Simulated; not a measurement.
**PrP, relaxed from a CsCl-type start to space group P4/mmm (read at 0.02 Å)**

Computed with an electronic-structure code (plane waves, PAW, 420 eV cutoff): PBE, scalar-relativistic, collinear spin, 10×10×5 k-mesh, Gaussian smearing of 0.05 eV; PAW files: the program's generated set soft_2.

```
CELL_PARAMETERS angstrom
3.50487 0.00000 0.00000
0.00000 3.50487 0.00000
0.00000 0.00000 7.13794
ATOMIC_POSITIONS crystal
Pr 0.00000 0.00000 0.00000
P 0.50000 0.50000 0.25000
Pr 0.00000 0.00000 0.50000
P 0.50000 0.50000 0.75000
```

The start was a prototype's sites filled with these elements. The Crystallography Open Database lists the compound in space group Fm-3m (rock salt), so this is a trial structure.

Magnetic state: antiferromagnetic, site spin moments Pr 2.09, -2.09 μB.

The pressure at this geometry is 0.1 GPa.

Problem. Which orbitals carry the states at the Fermi level, and how many states are there?

Solution. Within 0.1 eV of it: Pr 4f 76 %, Pr 5d 16 % (shares among the projected shells; no valence p shell of Pr is among them). The Fermi level sits on a steep edge: the density of states is 1.9, 2.2 and 5.6 states/eV per cell at −0.1, 0 and +0.1 eV.

Density of states (tetrahedra, averaged over 0.5 eV; states/eV per cell of 4 atoms; energy in eV from the Fermi level; projections on Löwdin-orthogonalised atomic orbitals, summed over sites):

```csv
E,total,Pr 4f up,Pr 4f down,P 3p,Pr 5d up,Pr 5d down
-4.60,0.2,0.0,0.0,0.1,0.0,0.0
-4.10,1.5,0.0,0.0,0.8,0.3,0.3
-3.60,3.4,0.0,0.0,1.9,0.6,0.6
-3.10,3.9,0.1,0.1,2.3,0.6,0.6
-2.60,2.7,0.1,0.1,1.6,0.3,0.3
-2.10,2.9,0.1,0.1,1.8,0.3,0.3
-1.60,2.8,0.2,0.2,1.6,0.4,0.4
-1.10,4.8,0.6,0.6,2.5,0.5,0.5
-0.60,6.2,2.2,2.2,1.0,0.3,0.3
-0.10,5.0,2.0,2.0,0.3,0.3,0.3
0.40,17.4,7.2,7.2,1.1,0.8,0.8
0.90,8.8,3.1,3.1,0.3,1.0,1.0
1.40,17.3,7.5,7.5,0.5,0.8,0.8
1.90,8.2,3.4,3.4,0.3,0.5,0.5
2.40,3.0,0.8,0.8,0.2,0.6,0.6
2.90,4.7,0.2,0.2,0.3,1.6,1.6
3.40,3.9,0.1,0.1,0.3,1.3,1.3
3.90,3.1,0.0,0.0,0.3,1.0,1.0
4.40,3.4,0.0,0.0,0.4,1.1,1.1
4.90,2.7,0.0,0.0,0.4,0.8,0.8
5.40,2.9,0.0,0.0,0.6,0.9,0.9
5.90,4.0,0.0,0.0,1.0,1.2,1.2
```

Formal charges Pr³⁺, P³⁻ leave Pr³⁺ with an open 4f² shell. Nothing in this functional splits the part-filled shell enough, so f states lie at the Fermi level.

Hund's first rule gives Pr³⁺ with 2 f electrons 2 unpaired spins, a spin moment of 2 μB; the run has 2.09 μB on Pr (atomic spheres) and 2.50 f electrons on orthogonalised orbitals. The moment is close to the ion's, so the f band is nearly fully polarised, though its occupations are fractional. Without spin–orbit coupling the orbital moment, which opposes the spin in such a shell (free ion: L = 5 beside 2S = 2), is missing, so this isn't the moment that neutrons would see.

Semilocal functionals without a Hubbard U often give a metal, as here, for f-electron compounds that are insulators. Scalar-relativistic only: spin–orbit splittings of the heavy atoms' levels are missing. The run wasn't fully tested for a lower electronic state. Site moments are of spin, integrated over atomic spheres. In Pr and Tm monopnictides the crystal field often leaves a singlet without magnetic order, which this picture can't give. The run holds 0.5 f electrons more on Pr than the trivalent ion has, so it is between trivalent and divalent here. In such compounds it is trivalent as a rule, so this state is likely an artefact, and the extra f charge swells the ion.

The state of the open shells isn't shown to be the lowest, and forces and pressures are less sure for it.

The run behind this (4 atoms in its input, 2 SCF iterations) took 57 s of wall time on 2 threads of Arm Neoverse V1, with a peak memory of 0.98 GiB. Launch command: `dft run input.yaml --threads 2 --pin off --max-ram 2662MiB --backend cpu --events-out ev --progress --plain --runs-dir out`. The host was shared, and the program was a development build.
